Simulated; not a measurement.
**Equation of state of sodium, dhcp**

The calculation used DFT, r2SCAN, plane waves (500 eV) with PAW, scalar-relativistic. The PAW files were generated under PBE, with cores re-solved for the functional.

The cell is scaled uniformly from the relaxed one, with fractional coordinates and shape fixed. Energies are extrapolated to zero smearing, pressures are those at the given smearing. Magnetic state: spin not included.

```csv
V (Å³/atom),E − E₀ (meV/atom),P (GPa)
33.184,16.3,1.27
34.693,6.9,0.78
36.201,1.7,0.37
37.709,0.0,0.03
39.218,1.2,-0.25
40.726,4.8,-0.48
42.235,10.5,-0.68
```

Task: Fit a third-order Birch-Murnaghan equation.

Result: V₀ = 37.79 Å³/atom, B₀ = 7.6 GPa, B₀′ = 3.6.

Cost: 7 timed runs behind this (r2SCAN equation of state) needed 11 to 27 s of wall time each (median 17 s), on one thread of Intel Xeon Platinum 8259CL (Skylake/Cascade Lake). Shared hosts; development build.
